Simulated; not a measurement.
## TiPt from its elements: all-electron against pseudopotential results

```yaml
crystal:
  lattice:
    - [4.62918, 0.00000, 0.00000]
    - [0.00000, 2.77837, 0.00000]
    - [0.00000, 0.00000, 4.88027]
  atoms:
    - { symbol: Ti, position: [0.25000, 0.50000, 0.69794] }
    - { symbol: Ti, position: [0.75000, 0.50000, 0.30206] }
    - { symbol: Pt, position: [0.25000, 0.00000, 0.18838] }
    - { symbol: Pt, position: [0.75000, 0.00000, 0.81162] }
```

The cell comes from a relaxation on PAW files under the same functional, begun from a database entry that needn't be the ground state.

Computed with an electronic-structure code; functional PBE, scalar-relativistic. Settings: a Γ-centred 8×13×8 k mesh, Fermi–Dirac smearing of 0.05 eV, no spin polarisation. Methods: LAPW: all electrons, basis error target 0.5 meV/atom; PAW: frozen-core files, cutoff 420 eV.

The elements are taken as Pt fcc, Ti hcp, each relaxed on PAW files under the same functional and computed by the same method as the compound; zero-point and thermal terms are left out.

Spin–orbit coupling is left out, which matters for the heavy atoms.

(1) What is the formation energy by LAPW, and how far do the other methods lie from it?

(2) Give the LAPW value for one formula unit in kJ/mol.

Answers

(1) -0.926 eV/atom; PAW 0.0 meV/atom. The compound is bound against these elements; other compounds of the system weren't compared.

(2) -0.926 eV/atom × 2 atoms × 96.485 kJ/(mol·eV) = -178.7 kJ/mol, at zero temperature and without zero-point motion.

Timing: of two timed runs behind this (inputs of 4 atoms), the shorter took 10 s of wall time and the longer 2.9 min, on one thread of Intel Xeon 6975P-C (Granite Rapids). Launch command: `dft run input.yaml --threads 1 --pin off --max-ram 3072MiB --backend cpu --events-out ev --progress --plain --runs-dir out`. The hosts were shared, and the program was a development build.
